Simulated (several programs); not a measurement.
YN (honeycomb monolayer) from semi-empirical methods to plane-wave DFT

YN (honeycomb monolayer), relaxed with r2SCAN in the unnamed code, was computed with several methods. The sheet's in-plane cell has a = 3.795 Å, b = 3.795 Å (γ = 120.0°), and its outermost atoms lie 0.00 Å apart along the normal. Y has 3 N at 2.19 Å; N has 3 Y at 2.19 Å. Spin-unpolarised throughout. Whether this structure exists isn't addressed.

```yaml
crystal:
  lattice:
    - [3.79538, 0.00000, 0.00000]
    - [-1.89769, 3.28690, 0.00000]
    - [0.00000, 0.00000, 24.60000]
  atoms:
    - { symbol: Y, position: [0.33333, 0.66667, 0.33333] }
    - { symbol: N, position: [0.66667, 0.33333, 0.33333] }
```
Two periodic directions, a and b.

Gaps and times are for a single point on this cell. Times are rough, from shared hosts (AMD EPYC 7R13 Processor; Arm Neoverse N1; NVIDIA H100 80GB HBM3), and each method has its own mesh and cell size. A dagger marks a closed or tiny gap in a crystal that DFT finds insulating: a failure of the method or a wrong SCF state. PM6 (MOPAC), PM7 (MOPAC), GFN1-xTB (tblite) treat a cluster of cells at its zone centre, which samples few k points: where these miss a band edge, the gap comes out too large for that reason alone. Gaps from k meshes are read at a limited set of points (mesh, symmetry points, PBE's band edges), so each method's own least gap may be somewhat smaller. xTB and the PM methods were fitted mostly to molecules, and can miss a solid's gap by electronvolts. Minimal bases can be far off for gaps. Times of the plane-wave ladder aren't listed, since it ran on unlike processors and cards. GLLB-SC's gap includes the derivative discontinuity. d marks a direct gap, i an indirect one (no mark: not told apart), a dash a value that wasn't computed or didn't pass its checks.

| method | kind | gap (eV) | atoms computed | processor time |
| --- | --- | --- | --- | --- |
| GFN1-xTB (tblite) | tight binding | 0.00† | cluster | – |
| PM6 (MOPAC) | semi-empirical | 6.85 | cluster | – |
| light PBE (260 eV and a coarse mesh) | light plane-wave | 0.79 i | 2 | 6.5 s |
| LDA | semilocal | 0.78 i | 2 | – |
| PM7 (MOPAC) | semi-empirical | 3.64 | cluster | – |
| PBE+SOC | semilocal | 0.73 i | 2 | – |
| PBE/single zeta (GPAW) | small basis | 1.26 i | 2 | – |
| PBE | semilocal | 0.80 i | 2 | – |
| PBE0 | hybrid | 2.55 i | 2 | – |
| HSE06 | hybrid | 1.83 i | 2 | – |
| LC-ωPBE | hybrid | 6.56 i | 2 | – |
| HSE06+SOC | hybrid | 1.75 i | 2 | – |
| r2SCAN0 | hybrid | 2.75 i | 2 | – |
| r2SCAN | semilocal | 1.14 i | 2 | – |
| GLLB-SC (GPAW) | model potential | 3.16 | 2 | – |

Against HSE06 (1.83 eV) and with closed or daggered gaps left aside, the nearest gap at the points sampled is that of HSE06+SOC (-0.08 eV) and the farthest that of PM6 (MOPAC) (+5.02 eV). HSE06 is only a yardstick of convenience, and nearness to it can be luck.

Runs without a result: GFN2-xTB (tblite) (single point).

Only the rows marked +SOC include spin-orbit coupling.
